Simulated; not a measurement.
**Si₄Cl (R-3m) at 2 levels of theory**

One geometry, relaxed with PBE; plane waves with PAW potentials, scalar-relativistic. No spin polarisation. Gaps are the least over mesh and band path; pressure is positive in compression.

```xyz
10
Lattice="1.9412 1.1207 17.9194 -1.9412 1.1207 17.9194 0.0000 -2.2415 17.9194" Properties=species:S:1:pos:R:3 pbc="T T T"
Si    0.0000    0.0000   12.8153
Si    0.0000    0.0000   33.8712
Si    0.0000    0.0000   31.5007
Si    0.0000    0.0000    1.1834
Si    0.0000    0.0000   52.5748
Si    0.0000    0.0000   40.9429
Si    0.0000    0.0000   19.8870
Si    0.0000    0.0000   22.2575
Cl    0.0000    0.0000   10.7386
Cl    0.0000    0.0000   43.0196
```

| level | cutoff (eV) | k mesh | gap (eV) | pressure (GPa) |
| --- | --- | --- | --- | --- |
| PBE | 420 | 12×12×12 | 0.88 | 0.0 |

Q: What comes out on the same cell with r2SCAN?

A:
```json
{"level": "r2SCAN", "cutoff (eV)": "500", "k mesh": "12×12×12", "gap (eV)": "1.08", "pressure (GPa)": "-1.3"}
```

The cell holds layers, chains or molecules and no dispersion correction was added, so their binding is poorly described.

It was reached by relaxing an invented guess, and it needn't be the stable form of this composition.

Wall time of the runs with 10 atoms in the input, where recorded: PBE cell relaxation (2 runs), 21 s to 5.3 min each; PBE single point, 5.3 min; r2SCAN single point, 8.8 min. They ran on one thread of Intel Xeon 6975P-C (Granite Rapids). Each time covers all that its run computed. The hosts were shared, so the times are rough. The program was a development build.
